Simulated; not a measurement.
# Li6Br3N, a known structure type with other elements, at an estimated volume

```xyz
10
Lattice="0.0000 4.4190 4.4190 4.4190 0.0000 4.4190 4.4190 4.4190 0.0000" Properties=species:S:1:pos:R:3 pbc="T T T"
Br    0.0000    0.0000    0.0000
Br    2.2095    2.2095    2.2095
Br    6.6285    6.6285    6.6285
N     4.4190    4.4190    4.4190
Li    4.4190    5.9913    4.4190
Li    2.8467    4.4190    4.4190
Li    4.4190    2.8467    4.4190
Li    5.9913    4.4190    4.4190
Li    4.4190    4.4190    5.9913
Li    4.4190    4.4190    2.8467
```

Method: r2SCAN, no spin polarisation; PAW, plane waves to 500 eV, 5×5×5 Γ-centred mesh, fermi-dirac occupations (width 0.1 eV), atoms fixed.

(1) What is the character of the valence top and the conduction bottom?

(2) Which element gives electrons and which takes them?

(3) Which atom feels the largest force, and which way?

(4) Metal or insulator? Give the gap.

(5) What is the formation energy?

Origin: a known structure type with other elements, at an estimated volume, so it need not be a known compound. Caveats: atoms or cell far from equilibrium.

## Answers

(1) Within 0.7 eV of the edges, the states project mainly on N p (72 %) and Br p (18 %) below the gap and on Li s (62 %) and Br s (21 %) above it.

(2) Bader charges in e: Li +0.87, Br -0.92, N -2.46. In the mean Li gives up most and N takes most.

(3) The largest is on Li6 (and as large on other atoms): 5.56 eV/Å, components (-5.56, 0.00, 0.00). It makes 180° with the line to a nearest neighbour, N4 at 1.57 Å, pointing away from it.

(4) The gap is 3.96 eV, indirect (the least direct gap found is 4.07 eV).

(5) -0.76 eV an atom against the elements' usual phases (free molecules for gases, crystals otherwise, with no correction for O₂ or N₂), so it is bound against them; other compounds may still compete. Relaxing would lower it.

Run time: the run behind this (10 atoms in its input) took 1.7 min of wall time on one thread (processor not recorded). The program was a development build.
